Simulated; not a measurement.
**AgBiI4 in 7 trial structures**

AgBiI4 was placed in 7 structures, borrowed from other compounds or built from prototypes, and relaxed with PBEsol and then r2SCAN+rVV10, symmetry kept. Energies are static, from a final single point; gaps are the least over its mesh and special points. Computed values alone, no measurements; non-magnetic cells, some hypothetical.

```tsv
start	ends in	volume (Å³/atom)	energy, r2SCAN+rVV10 (meV/atom)	gap, r2SCAN+rVV10 (eV)	shaken (PBEsol)
InPS4 type (No. 82)	I-4	42.13	111	1.97	returns (6 atoms)
AlSbO4 type (No. 65)	Cmmm	39.23	32	1.34	falls 4 meV
CaPbI4 type (No. 10)	P2/m	37.51	0	1.53	returns (6 atoms)
NaHoF4 type (No. 123)	P4/mmm	36.66	266	metal	falls 234 meV
NdInCu4 type (No. 216)	F-43m	35.94	1252	metal	falls 991 meV
WOF4 type (No. 79)	I4	37.68	223	0.60	falls 193 meV
VBO4 type (No. 82)	I-4	42.12	111	1.97	returns (6 atoms)
```
Energies count from the lowest cell; the last column tells what a randomly displaced small cell does when relaxed without symmetry, which tests only the distortions that fit it.

Of the symmetric cells the lowest is the one started from CaPbI4 type (No. 10), which ends in P2/m (No. 10), 32 meV an atom below the next (AlSbO4 type (No. 65)). With PBEsol some shaken cells land within 15 meV an atom of the lowest symmetric one. Other structures, not tried here, could lie lower.

The start from VBO4 type (No. 82) relaxes into the same structure as InPS4 type (No. 82). The falls are PBEsol's, in meV an atom on the shaken cell's own mesh; a cell that falls isn't a minimum, and its place in the table may change once it distorts.

The cells in order of energy (the first three):
- CaPbI4 type (No. 10): P2/m, 37.51 Å³ an atom. Ag is surrounded by 6 I at 3.01–3.16 Å; Bi is surrounded by 6 I at 3.08–3.10 Å; I is surrounded by 2 Ag at 3.01 Å and 1 Bi at 3.08 Å; I is surrounded by 2 Bi at 3.10 Å and 1 Ag at 3.16 Å.
- AlSbO4 type (No. 65): Cmmm, 39.23 Å³ an atom. Ag is surrounded by 6 I at 2.93–3.15 Å; Bi is surrounded by 6 I at 3.07–3.10 Å; I is surrounded by 2 Ag at 2.93 Å and 1 Bi at 3.07 Å; I is surrounded by 2 Bi at 3.10 Å and 1 Ag at 3.15 Å.
- InPS4 type (No. 82): I-4, 42.13 Å³ an atom. Ag has 4 I at 2.82 Å; Bi has 4 I at 2.96 Å; I has 1 Ag at 2.82 Å and 1 Bi at 2.96 Å.

The lowest symmetric cell:
```yaml
crystal:
  lattice:
    - [6.90125, 0.00000, 0.11698]
    - [0.00000, 4.32980, 0.00000]
    - [0.10006, 0.00000, 7.53283]
  atoms:
    - { symbol: Ag, position: [0.00000, 0.50000, 0.50000] }
    - { symbol: Bi, position: [0.00000, 0.00000, 0.00000] }
    - { symbol: I, position: [0.24735, 0.00000, 0.33329] }
    - { symbol: I, position: [0.26985, 0.50000, 0.83098] }
    - { symbol: I, position: [0.73015, 0.50000, 0.16902] }
    - { symbol: I, position: [0.75265, 0.00000, 0.66671] }
```

Spin-orbit coupling is left out; in compounds of Pb, Bi, Tl or Hg it can lower a gap by up to about 1 eV, split its edges or invert the bands.

Wall-clock times with 6 atoms in the input: r2SCAN+rVV10 single point (7 runs), 28 to 88 s each; PBEsol relaxation (14 runs), 22 s to 20 min each; r2SCAN+rVV10 relaxation (7 runs), 68 s to 4.4 min each. They ran on 2 threads of various AMD EPYC, Arm Neoverse and Intel Xeon processors. Launch command: `dft run input.yaml --threads 2 --pin off --max-ram 2211MiB --backend cpu --events-out ev --progress --plain --runs-dir out`. This isn't a like-for-like benchmark. The hosts were shared with other jobs. The program was a development build.
